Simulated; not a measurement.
The calculation used an electronic-structure code, DFT PBE, scalar-relativistic, plane waves, PAW.

Levels along Γ–X–U | K–Γ–L–W–X, in eV from a zero inside the gap, sorted by energy at each point. Points in fractions of the primitive reciprocal vectors: Γ (0.000 0.000 0.000), X (0.500 0.000 0.500), U (0.625 0.250 0.625), K (0.375 0.375 0.750), L (0.500 0.500 0.500), W (0.500 0.250 0.750).
```tsv
point	k (1/Å, with 2π)	band 9	band 10	band 11	band 12	band 13	band 14	band 15
Γ	0.000	-5.59	-3.82	-3.82	-3.82	3.57	5.49	5.49
-	0.163	-5.50	-3.97	-3.82	-3.82	3.75	5.48	5.53
-	0.326	-5.26	-4.36	-3.81	-3.81	4.24	5.43	5.64
-	0.489	-4.88	-4.87	-3.81	-3.81	4.83	5.47	5.80
-	0.651	-5.38	-4.44	-3.83	-3.83	4.88	6.00	6.19
-	0.814	-5.29	-4.01	-3.86	-3.86	4.69	6.18	6.18
-	0.977	-5.21	-3.90	-3.90	-3.69	4.54	5.90	6.31
X	1.140	-5.18	-3.92	-3.92	-3.57	4.48	5.79	6.36
-	1.198	-5.17	-3.92	-3.92	-3.57	4.48	5.80	6.36
-	1.255	-5.17	-3.94	-3.92	-3.58	4.50	5.81	6.34
-	1.313	-5.15	-3.97	-3.93	-3.59	4.53	5.83	6.31
-	1.370	-5.13	-4.01	-3.94	-3.60	4.57	5.86	6.27
-	1.428	-5.11	-4.06	-3.96	-3.62	4.62	5.89	6.22
-	1.486	-5.07	-4.12	-3.98	-3.64	4.67	5.93	6.16
U	1.543	-5.04	-4.18	-4.00	-3.66	4.72	5.98	6.10
K	1.543	-5.04	-4.18	-4.00	-3.66	4.72	5.98	6.10
-	1.716	-4.89	-4.43	-4.13	-3.73	4.89	5.92	6.13
-	1.889	-4.70	-4.69	-4.38	-3.77	5.05	5.75	6.21
-	2.061	-4.87	-4.70	-4.47	-3.79	5.14	5.62	6.02
-	2.234	-5.04	-4.55	-4.23	-3.80	4.91	5.55	5.70
-	2.407	-5.33	-4.21	-4.02	-3.81	4.30	5.51	5.59
-	2.580	-5.52	-3.93	-3.88	-3.82	3.77	5.49	5.52
Γ	2.752	-5.59	-3.82	-3.82	-3.82	3.57	5.49	5.49
-	2.893	-5.55	-3.88	-3.85	-3.85	3.71	5.50	5.50
-	3.034	-5.44	-4.04	-3.91	-3.91	4.07	5.53	5.53
-	3.175	-5.28	-4.25	-4.01	-4.01	4.59	5.57	5.57
-	3.317	-5.11	-4.46	-4.13	-4.13	5.13	5.62	5.62
-	3.458	-4.95	-4.64	-4.25	-4.25	5.58	5.66	5.66
-	3.599	-4.85	-4.74	-4.35	-4.35	5.68	5.68	5.89
L	3.740	-4.82	-4.77	-4.39	-4.39	5.69	5.69	6.00
-	3.855	-4.90	-4.65	-4.38	-4.31	5.59	5.71	6.02
-	3.970	-4.91	-4.51	-4.33	-4.17	5.37	5.76	6.05
-	4.085	-4.84	-4.50	-4.15	-4.04	5.15	5.82	6.09
-	4.200	-4.75	-4.53	-3.95	-3.94	4.98	5.90	6.14
-	4.315	-4.67	-4.55	-3.88	-3.80	4.87	5.97	6.17
-	4.431	-4.61	-4.58	-3.85	-3.69	4.81	6.02	6.19
W	4.546	-4.58	-4.58	-3.83	-3.66	4.79	6.04	6.20
-	4.627	-4.72	-4.44	-3.84	-3.65	4.77	6.06	6.09
-	4.709	-4.85	-4.30	-3.86	-3.64	4.72	6.00	6.12
-	4.790	-4.96	-4.18	-3.87	-3.62	4.65	5.92	6.18
-	4.872	-5.05	-4.07	-3.89	-3.60	4.58	5.87	6.25
-	4.953	-5.12	-3.99	-3.90	-3.58	4.53	5.83	6.31
-	5.034	-5.16	-3.93	-3.91	-3.57	4.49	5.80	6.35
X	5.116	-5.18	-3.92	-3.92	-3.57	4.48	5.79	6.36
```

The cell has space group Fm-3m, 3 atoms and 24 electrons in the valence of the PAW potentials, and holds 2 elements, among them F; it is relaxed at this level.

Cutoff 420 eV, k mesh 8×8×8. No spin polarisation.

Question: Which material gives these bands?

Answer: CaF2, conventional cell a = 5.511 Å (cubic). Other compounds weren't ruled out.

It comes from a database structure that was distorted and then relaxed.

Wall-clock times with 3 atoms in the input, where recorded: PBE cell relaxation, 4 s; PBE single point, 28 s. They ran on one thread of Intel Xeon at 2.5 GHz (Skylake/Cascade Lake). Launch command: `dft run input.yaml --threads 1 --pin off --max-ram 2560MiB --backend cpu --events-out ev --progress --plain --runs-dir out`. This isn't a like-for-like benchmark. The hosts were shared with other jobs. The program was a development build.
